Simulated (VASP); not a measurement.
# InP: G0W0, by functional

InP, F-43m (no. 216), 2 atoms in the cell.

| Functional | Quasiparticle gap on the mesh (eV) | Gap of the starting point on the mesh (eV) | Quasiparticle gap at the zone centre (eV) | Starting gap at the zone centre (eV) | Correction of the gap between the band edges on the mesh (eV) |
|---|---|---|---|---|---|
| LDA | 1.14 | 0.48 | 1.14 | 0.48 | 0.66 |
| PBE | 1.23 | 0.69 | 1.23 | 0.69 | 0.54 |
| PBEsol | 1.20 | 0.59 | 1.20 | 0.59 | 0.61 |
| r2SCAN | 1.45 | 1.14 | 1.45 | 1.14 | 0.31 |
| HSE06 | 1.64 | 1.53 | 1.64 | 1.53 | 0.11 |
| PBE0 | 1.87 | 2.23 | 1.87 | 2.23 | -0.36 |
| B3LYP | 1.69 | 1.83 | 1.69 | 1.83 | -0.14 |
| SCAN | 1.40 | 1.03 | 1.40 | 1.03 | 0.37 |

Limits: spin-orbit coupling is left out, which changes the gap somewhat with In; the gaps are those between levels on the mesh, so a band edge that lies off it isn't seen.

## Input of the first row

INCAR.step1:
```
PREC = Accurate
ENCUT = 350
ISMEAR = 0
SIGMA = 0.05
LASPH = T
LREAL = F
GGA = CA
ALGO = Normal
EDIFF = 1E-8
NELM = 150
LWAVE = T
LCHARG = F
KPAR = 4
```

INCAR.step2, as INCAR.step1 but for:
```
- ALGO = Normal
- NELM = 150
+ ALGO = Exact
+ NELM = 1
+ ISTART = 1
+ NBANDS = 240
+ LOPTICS = T
```

INCAR.step3:
```
PREC = Accurate
ENCUT = 350
ISMEAR = 0
SIGMA = 0.05
LASPH = T
LREAL = F
GGA = CA
ALGO = EVGW0
NBANDS = 240
NBANDSGW = 13
ENCUTGW = 160
NOMEGA = 96
PRECFOCK = Fast
ISTART = 1
LWAVE = F
LCHARG = F
NELMGW = 1
OMEGAMAX = 20
KPAR = 4
```

KPOINTS:
```
k-points
0
Gamma
  4 4 4
```

POSCAR:
```
InP
1.0
    0.0000000000      2.9305000000      2.9305000000
    2.9305000000      0.0000000000      2.9305000000
    2.9305000000      2.9305000000      0.0000000000
In P
1 1
Direct
    0.0000000000      0.0000000000      0.0000000000
    0.7500000000      0.7500000000      0.7500000000
```

Commands (each step's output is kept before the next begins):
```
cat potpaw_LDA.64/In_d_GW/POTCAR potpaw_LDA.64/P_GW/POTCAR > POTCAR
cp INCAR.step1 INCAR
mpirun -np 4 vasp_std > vasp.out
cp INCAR.step2 INCAR
mpirun -np 4 vasp_std > vasp.out
cp INCAR.step3 INCAR
mpirun -np 4 vasp_std > vasp.out
```

Changes of the last row against the first:
```
(all steps)
- GGA = CA
+ METAGGA = SCAN
+ LMIXTAU = True
- cat potpaw_LDA.64/In_d_GW/POTCAR potpaw_LDA.64/P_GW/POTCAR > POTCAR
+ cat potpaw_PBE.64/In_d_GW/POTCAR potpaw_PBE.64/P_GW/POTCAR > POTCAR
```

VASP 6.6.1 took 178 s on 4 cores (Intel Xeon Platinum 8259CL @ 2.50GHz (Skylake/Cascade Lake)), a shared host.
